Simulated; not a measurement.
**Notes on K$_{2}$Se**

```
Se K
1.0
     0.00000    3.71513    3.71513
     3.71513    0.00000    3.71513
     3.71513    3.71513    0.00000
Se K
1 2
Direct
  0.00000 0.00000 0.00000
  0.25000 0.25000 0.25000
  0.75000 0.75000 0.75000
```

The numbers come from plane-wave PAW DFT: r2SCAN, no spin polarisation, 500 eV, 6×6×6 Γ-centred k points, fermi-dirac occupations (width 0.1 eV). Nothing was relaxed.

**Question.** Which orbitals make up the band edges?

**Answer.** Within 0.7 eV of the edges, the states project mainly on Se p (91 %) below the gap and on K s (70 %) and Se s (16 %) above it.

**Question.** What is the formation energy?

**Answer.** -1.28 eV an atom against the elements' usual phases (free molecules for gases, crystals otherwise, with no correction for O₂ or N₂), so it is bound against them; other compounds may still compete. Relaxing would lower it.

**Question.** What do density and ELF say about some of the short contacts?

**Answer.** Se–K at 3.22 Å: least valence density 0.10 e/Å³ and ELF 0.06 there, a closed-shell (ionic or weak) contact. K–K at 3.72 Å: least valence density 0.02 e/Å³ and ELF 0.01 there, so no covalent bond. These are pseudo-fields; inside the PAW spheres they differ from the all-electron ones.

**Question.** What does the stress say?

**Answer.** The pressure is 2.2 GPa (compression positive), so with the atoms held at these fractions the cell would first expand.

**Question.** Metal or insulator? Give the gap.

**Answer.** The gap is 2.77 eV, indirect (the least direct gap found is 2.99 eV). A semilocal functional usually gives too small a gap.

**Question.** How is the charge shared?

**Answer.** Bader charges in e: K +0.76, Se -1.53. In the mean K gives up most and Se takes most.

Origin: a known structure type with other elements, at an estimated volume, so it need not be a known compound.

Run time: the run behind this (3 atoms in its input) took 29 s of wall time on one thread of Intel Xeon Platinum 8375C (Ice Lake), with a peak memory of 0.68 GiB. Command: `dft run input.yaml --threads 1 --pin off --max-ram 2560MiB --backend cpu --events-out ev --progress --plain --runs-dir out`. The host was shared with other jobs. The program was a development build.
